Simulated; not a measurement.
**What strain does to CdSiN₂ (ordering on wurtzite)**

CdSiN₂ as one 4-atom ordering (P3m1) on the wurtzite lattice, relaxed with r2SCAN in a plane-wave code. Space group P3m1 (No. 156), trigonal; a = 3.117 Å, c = 5.745 Å in the conventional setting, 12.09 Å³ an atom. Cd is surrounded by 4 N at 2.15–2.29 Å; Si is surrounded by 4 N at 1.62–1.91 Å; N is surrounded by 3 Si at 1.91 Å and 1 Cd at 2.29 Å; N is surrounded by 1 Si at 1.62 Å and 3 Cd at 2.15 Å.

The axes x, y and z are those of this cell:
```
CELL_PARAMETERS angstrom
3.11732 0.00000 0.00000
-1.55866 2.69968 0.00000
0.00000 0.00000 5.74459
ATOMIC_POSITIONS crystal
Cd 0.33333 0.66667 0.01073
Si 0.66667 0.33333 0.52360
N 0.33333 0.66667 0.40993
N 0.66667 0.33333 0.80574
```

Unstrained: With HSE06 the gap is 0.640 eV and direct, at Γ. Meshes: HSE06 6×6×4. Strains are changes of length per length. After each strain the atoms were relaxed again with r2SCAN within the symmetry that the strain leaves, so tilts or polar shifts that break it weren't tested; points keep the names that they have in the unstrained zone. The calculation is spin-unpolarised, and the structure need not be a phase that has been made.

Changes of the least gap in eV (an overlap counts as a negative gap):
```csv
strain,volume change (%),space group,HSE06
isotropic -2.47 % on every length,-7.2,P3m1,+0.333
"biaxial -4.8 % in x and y, z held",-9.4,P3m1,-0.063
```

Isotropic -2.47 % on every length. HSE06: the gap goes from 0.640 to 0.973 eV (+0.333 eV). For HSE06, dE_g/d ln V = -4.4 eV over this step.

Biaxial -4.8 % in x and y, z held. HSE06: the gap goes from 0.640 to 0.577 eV (-0.063 eV).

The runs are scalar-relativistic, without spin-orbit coupling.

The meshes of the hybrids are coarse, so their gaps aren't converged to the digits shown.

Cost: 3 timed runs behind this (HSE06 single point; inputs of 4 atoms) took 27 to 43 s of wall time each, on 2 to 4 threads (processor not recorded). Launch command of the longest: `dft run input.yaml --threads 2 --pin off --max-ram 2211MiB --backend cpu --events-out ev --progress --plain --runs-dir out`. The program was a development build.
